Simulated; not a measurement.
Input

```yaml
crystal:
  lattice:
    - [3.4700330045, 0.0, 0.0]
    - [-1.7350165022, 3.0051367339, 0.0]
    - [0.0, 0.0, 2.1451840928]
  atoms:
    - { symbol: Be, position: [1.0, 0.0, 0.0] }
    - { symbol: Be, position: [0.3333333333, 0.6666666667, 0.5] }
    - { symbol: Be, position: [0.6666666667, 0.3333333333, 0.5] }
hamiltonian:
  xc: blyp
  pseudopotentials:
    kind: paw
    paw:
      Be: "pseudopotentials/Be.paw"
basis:
  ecutwfc: 420
  fft_grid_basis: typed
kpoints:
  mp_grid: { grid: [12, 12, 16], shift: [0, 0, 0] }
magnetization:
  spin_polarized: false
scf:
  occupations: { method: fermi_dirac, width: 0.1 }
  lower_state_search: "off"
output:
  stress: true
```

and its output:

```
Engine: dft, x86_64-unknown-linux-gnu
Pseudopotentials: kind: paw
Pseudopotential: Be, paw, valence charge 2, recommended cutoff 420 eV (normal) 
Functional definition: BLYP
  parameter beta = 0.0042
  parameter a = 0.04918
  parameter b = 0.132
  parameter c = 0.2533
  parameter d = 0.349
  exchange = b88_x(beta = beta)
  correlation = lyp_c(a = a, b = b, c = c, d = d)
Crystal: 3 atoms, lattice volume = 22.370 Å³
Basis set: ecut = 420 eV, 445 PW (Γ), exchange–correlation on 48×48×30 points (8 copies of the dense FFT grid, shifted against one another)
Bands: 7, of which v1, the nominal top of the filled ones, is band 3 counted from 1 (2 counted from 0)
Symmetry: 24 space group operations
Space group: P6/mmm (ITA 191), of the structure as read, at distance tolerance 2.8e-5 Å
k-points: 171 of 2304
Non-local potential: Be, projectors of the file, l = 0: 2, l = 1: 2, l = 2: 1
PAW form: soft (Blöchl's): semilocal exchange-correlation on the pseudo side does not see the compensation charge
PAW frozen core: Be, regenerated for the run's functional, and the local potential with it (the file was generated under x = pbe(κ = 0.804, μ = 0.2195149727645171), c = pbe(β = 0.06672455060314922))
PAW one-centre angular grid: Be, 110 points (default); XC on 64 Gauss nodes
Initial density: superposition of atomic densities (neutral atoms: chi_scale 0, normalization atom), corrected by the library's trained network
Initial wavefunctions: pseudopotential atomic-orbital guess
Functional: x = b88, c = lyp
SCF iter   1: F=—  HF=-277.993275 eV  |F-HF|=—  |Δ(HF+E_count)|=         —  Δρ=3.06e-3  dr2=1.59e-3  ethr=1.77e-3  ⟨swp⟩=5.5  Hψ=9422  notcnv=0
SCF iter   2: F=—  HF=-277.992844 eV  |F-HF|=—  |Δ(HF+E_count)|=   4.31e-4  Δρ=1.88e-3  dr2=5.97e-4  ethr=2.65e-5  ⟨swp⟩=1.1  Hψ=2602  notcnv=0
SCF iter   3: F=—  HF=-277.992811 eV  |F-HF|=—  |Δ(HF+E_count)|=   3.31e-5  Δρ=8.14e-5  dr2=8.33e-7  ethr=9.95e-6  ⟨swp⟩=2.0  Hψ=1715  notcnv=0
SCF iter   4: F=—  HF=-277.992903 eV  |F-HF|=—  |Δ(HF+E_count)|=   9.24e-5  Δρ=1.73e-5  dr2=1.07e-7  ethr=1.39e-8  ⟨swp⟩=2.0  Hψ=1726  notcnv=0
iter 5 did not close the SCF: its close was put off for the readings that it lacked (scf_convergence_deferred on its scf_iter line)
SCF iter   5: F=-277.992903 eV  HF=-277.992903 eV  |F-HF|=1.77e-9  |Δ(HF+E_count)|=   2.61e-8  Δρ=2.85e-6  dr2=1.13e-9  ethr=1.79e-9  ⟨swp⟩=2.2  Hψ=1681  notcnv=0
SCF iter   6: F=-277.992903 eV  HF=-277.992903 eV  |F-HF|=2.67e-10  |Δ(HF+E_count)|=   2.02e-9  Δρ=8.67e-7  dr2=5.16e-11  ethr=1.88e-11  ⟨swp⟩=1.0  Hψ=3433  notcnv=0
SCF 1 converged in 6 iterations: F = -277.992903 eV  dr2 = 5.16e-11
SCF converged after 6 iterations
Free energy (F): -277.992903 eV
Harris-Foulkes:  -277.992903 eV  (|F-HF|=2.67e-10)
Internal energy: -277.974998 eV  (E = F + TS)
E sigma→0 (E₀):  -277.983951 eV
Entropy (-TS):   -0.017905 eV (-5.968 meV/atom)
Fermi energy:    9.800120 eV
--- Per-component energies (eV) ---
  E_band       = 23.927268
  E_kinetic    = 66.041329
  E_local      = 8.220145  (includes V_loc(G=0)·N_el)
  E_nonlocal   = 14.766369
  E_hartree    = 0.102193
  E_xc         = -57.487409
  E_vxc        = -60.198154  (∫ρ·V_xc dr)
  E_paw        = -182.116050  (= ΣΔE_a)
  E_vpaw       = -5.106809  (= ΣTr[D̂ρ^β])
  E_aug_tail   = -0.000002  (compensation charges beyond the density's cutoff)
  E_ewald      = -127.501348
  E_core_change = -0.000225  (= ΣΔE_core)
  E_smearing   = -0.017905  (= −TS)
  E_closure    = 0.000000  (closes the sum)
  Σ components = -277.992903   (vs F -277.992903, Δ=0.00e0)
--- Stress (GPa, compression-positive) ---
       11.712156       0.000000       0.000000
        0.000000      11.712156       0.000000
        0.000000       0.000000       8.981387
  P = ⅓ Tr σ = 10.8019 GPa (108.019 kbar)
```

Cost: the BLYP equation of state behind this (3 atoms in its input) needed 0.52 s (wall time) on 2 threads of Intel Xeon 6975P-C (Granite Rapids). The host was shared, and the program was a development build.
